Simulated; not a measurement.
# Relaxing W2N

All numbers below come from DFT PBE, scalar-relativistic, plane waves, PAW. Cutoff 420 eV, Γ-centred k mesh, Gaussian smearing, no spin polarisation in the final step.

W2N was placed on the beta-cristobalite structure type (Fd-3m, No. 227), with N in place of Si, W in place of O, at a guessed volume.

```
CELL_PARAMETERS angstrom
0.00000 3.74802 3.74802
3.74802 0.00000 3.74802
3.74802 3.74802 0.00000
ATOMIC_POSITIONS crystal
W 0.62500 0.62500 0.62500
W 0.12500 0.62500 0.62500
W 0.62500 0.62500 0.12500
W 0.62500 0.12500 0.62500
N 0.50000 0.50000 0.50000
N 0.75000 0.75000 0.75000
```

Cell and atoms relax at zero pressure; the relaxation can't lower the symmetry of the start. After a coarse first stage the cell is made exact in the group found at 0.06 Å.

The zero of energy is the elements' standard structures at the same level (N₂ as a molecule); no fitted shifts are applied.

**Question.** Describe the relaxed structure.

**Answer.** It keeps Fd-3m (No. 227). The result has the beta-cristobalite structure. Conventional cell: a = 8.813 Å. W is coordinated by 2 N at 1.91 Å; around N lie 4 W at 1.91 Å.

```
W N
1.0
     0.00000    4.40642    4.40642
     4.40642    0.00000    4.40642
     4.40642    4.40642    0.00000
W N
4 2
Cartesian
  5.5080 5.5080 5.5080
  5.5080 3.3048 3.3048
  3.3048 3.3048 5.5080
  3.3048 5.5080 3.3048
  4.4064 4.4064 4.4064
  6.6096 6.6096 6.6096
```

**Question.** What are its volume, energy, density and gap?

**Answer.** The volume per atom is 28.52 Å³ and the density is 7.41 g/cm³. The energy over the elements is 2.13 eV/atom and the gap on the 8×8×8 mesh is 0 eV (a metal).

The final run used a 8×8×8 mesh on its 6-atom cell and 0.10 eV smearing. For metals, differences of a few meV/atom aren't resolved. Spin–orbit coupling is left out. A structure relaxed within its symmetry needn't be a true minimum.

Cost: 3 runs of about 0.85 core-minutes in all, on Arm Neoverse V2 (shared hosts).